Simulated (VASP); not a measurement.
# Li: generalised stacking fault

Li, P6_3/mmc (no. 194), 8 atoms in the cell. PBE, constrained relaxations along a path; PAW potentials Li_sv (PBE set).

Path: generalised stacking fault, a/3<10-10> on (0001); Layers in the cell: 8.

## Input

INCAR:
```
SYSTEM = Li
  PREC = Normal
  ENCUT = 550
  EDIFF = 1E-6
  ISMEAR = 1
  SIGMA = 0.2
  LREAL = .FALSE.
  LASPH = .TRUE.
  NELM = 100
  ALGO = Normal
  LWAVE = .FALSE.
  LCHARG = .FALSE.
  IBRION = 2
  NSW = 100
  ISIF = 2
  EDIFFG = -0.02
  POTIM = 0.5
  ISYM = 2
  KPAR = 8
```

KPOINTS:
```
k-points
0
Gamma
  16 16 3
```

POSCAR.step1:
```
Li
1.0
    3.1110000000      0.0000000000      0.0000000000
    1.5555000000      2.6942050312      0.0000000000
    0.0000000000      0.0000000000     20.3720000000
Li
8
Selective dynamics
Direct
   -0.3333333333      0.6666666667      0.0000000000  F F T
    0.0000000000      0.0000000000      0.1250000000  F F T
   -0.3333333333      0.6666666667      0.2500000000  F F T
    0.0000000000      0.0000000000      0.3750000000  F F T
   -0.3333333333      0.6666666667      0.5000000000  F F T
    0.0000000000      0.0000000000      0.6250000000  F F T
   -0.3333333333      0.6666666667      0.7500000000  F F T
    0.0000000000      0.0000000000      0.8750000000  F F T
```

POSCAR.step2:
```
Li
1.0
    3.1110000000      0.0000000000      0.0000000000
    1.5555000000      2.6942050312      0.0000000000
   -0.3111000000     -0.1796136687     20.3720000000
Li
8
Selective dynamics
Direct
   -0.3333333333      0.6666666667      0.0000000000  F F T
    0.0083333333      0.0083333333      0.1250000000  F F T
   -0.3166666667      0.6833333333      0.2500000000  F F T
    0.0250000000      0.0250000000      0.3750000000  F F T
   -0.3000000000      0.7000000000      0.5000000000  F F T
    0.0416666667      0.0416666667      0.6250000000  F F T
   -0.2833333333      0.7166666667      0.7500000000  F F T
    0.0583333333      0.0583333333      0.8750000000  F F T
```

POSCAR.step3:
```
Li
1.0
    3.1110000000      0.0000000000      0.0000000000
    1.5555000000      2.6942050312      0.0000000000
   -0.6222000000     -0.3592273375     20.3720000000
Li
8
Selective dynamics
Direct
   -0.3333333333      0.6666666667      0.0000000000  F F T
    0.0166666667      0.0166666667      0.1250000000  F F T
   -0.3000000000      0.7000000000      0.2500000000  F F T
    0.0500000000      0.0500000000      0.3750000000  F F T
   -0.2666666667      0.7333333333      0.5000000000  F F T
    0.0833333333      0.0833333333      0.6250000000  F F T
   -0.2333333333      0.7666666667      0.7500000000  F F T
    0.1166666667      0.1166666667      0.8750000000  F F T
```

POSCAR.step4:
```
Li
1.0
    3.1110000000      0.0000000000      0.0000000000
    1.5555000000      2.6942050312      0.0000000000
   -0.7777500000     -0.4490341719     20.3720000000
Li
8
Selective dynamics
Direct
   -0.3333333333      0.6666666667      0.0000000000  F F T
    0.0208333333      0.0208333333      0.1250000000  F F T
   -0.2916666667      0.7083333333      0.2500000000  F F T
    0.0625000000      0.0625000000      0.3750000000  F F T
   -0.2500000000      0.7500000000      0.5000000000  F F T
    0.1041666667      0.1041666667      0.6250000000  F F T
   -0.2083333333      0.7916666667      0.7500000000  F F T
    0.1458333333      0.1458333333      0.8750000000  F F T
```

POSCAR.step5:
```
Li
1.0
    3.1110000000      0.0000000000      0.0000000000
    1.5555000000      2.6942050312      0.0000000000
   -0.9333000000     -0.5388410062     20.3720000000
Li
8
Selective dynamics
Direct
   -0.3333333333      0.6666666667      0.0000000000  F F T
    0.0250000000      0.0250000000      0.1250000000  F F T
   -0.2833333333      0.7166666667      0.2500000000  F F T
    0.0750000000      0.0750000000      0.3750000000  F F T
   -0.2333333333      0.7666666667      0.5000000000  F F T
    0.1250000000      0.1250000000      0.6250000000  F F T
   -0.1833333333      0.8166666667      0.7500000000  F F T
    0.1750000000      0.1750000000      0.8750000000  F F T
```

POSCAR.step6:
```
Li
1.0
    3.1110000000      0.0000000000      0.0000000000
    1.5555000000      2.6942050312      0.0000000000
   -1.2444000000     -0.7184546750     20.3720000000
Li
8
Selective dynamics
Direct
   -0.3333333333      0.6666666667      0.0000000000  F F T
    0.0333333333      0.0333333333      0.1250000000  F F T
   -0.2666666667      0.7333333333      0.2500000000  F F T
    0.1000000000      0.1000000000      0.3750000000  F F T
   -0.2000000000      0.8000000000      0.5000000000  F F T
    0.1666666667      0.1666666667      0.6250000000  F F T
   -0.1333333333      0.8666666667      0.7500000000  F F T
    0.2333333333      0.2333333333      0.8750000000  F F T
```

POSCAR.step7:
```
Li
1.0
    3.1110000000      0.0000000000      0.0000000000
    1.5555000000      2.6942050312      0.0000000000
   -1.5555000000     -0.8980683437     20.3720000000
Li
8
Selective dynamics
Direct
   -0.3333333333      0.6666666667      0.0000000000  F F T
    0.0416666667      0.0416666667      0.1250000000  F F T
   -0.2500000000      0.7500000000      0.2500000000  F F T
    0.1250000000      0.1250000000      0.3750000000  F F T
   -0.1666666667      0.8333333333      0.5000000000  F F T
    0.2083333333      0.2083333333      0.6250000000  F F T
   -0.0833333333      0.9166666667      0.7500000000  F F T
    0.2916666667      0.2916666667      0.8750000000  F F T
```

Commands (each step's output is kept before the next begins):
```
cat potpaw_PBE.64/Li_sv/POTCAR > POTCAR
# POSCAR: c tilted by 0 of a/3<10-10> on (0001)
cp POSCAR.step1 POSCAR
mpirun -np 8 vasp_std > vasp.out
# POSCAR: c tilted by 0.2 of a/3<10-10> on (0001)
cp POSCAR.step2 POSCAR
mpirun -np 8 vasp_std > vasp.out
# POSCAR: c tilted by 0.4 of a/3<10-10> on (0001)
cp POSCAR.step3 POSCAR
mpirun -np 8 vasp_std > vasp.out
# POSCAR: c tilted by 0.5 of a/3<10-10> on (0001)
cp POSCAR.step4 POSCAR
mpirun -np 8 vasp_std > vasp.out
# POSCAR: c tilted by 0.6 of a/3<10-10> on (0001)
cp POSCAR.step5 POSCAR
mpirun -np 8 vasp_std > vasp.out
# POSCAR: c tilted by 0.8 of a/3<10-10> on (0001)
cp POSCAR.step6 POSCAR
mpirun -np 8 vasp_std > vasp.out
# POSCAR: c tilted by 1 of a/3<10-10> on (0001)
cp POSCAR.step7 POSCAR
mpirun -np 8 vasp_std > vasp.out
```

## Result

- Unstable fault energy (mJ/m²): 26
- Energy at the end of the slip (mJ/m²): 8
- Ionic steps, all stages: 13
- Electronic steps, all stages: 105

Energy along the slip:

| Share of the slip | Fault energy (mJ/m²) |
|---|---|
| 0 | 0 |
| 0.2 | 9 |
| 0.4 | 22 |
| 0.5 | 26 |
| 0.6 | 25 |
| 0.8 | 15 |
| 1 | 8 |

Limits: the faults repeat once a cell, and the in-plane lattice is that of the given cell.

VASP 6.6.1 took 337 s on 8 cores (Intel Xeon 6975P-C (Granite Rapids)), a shared host.
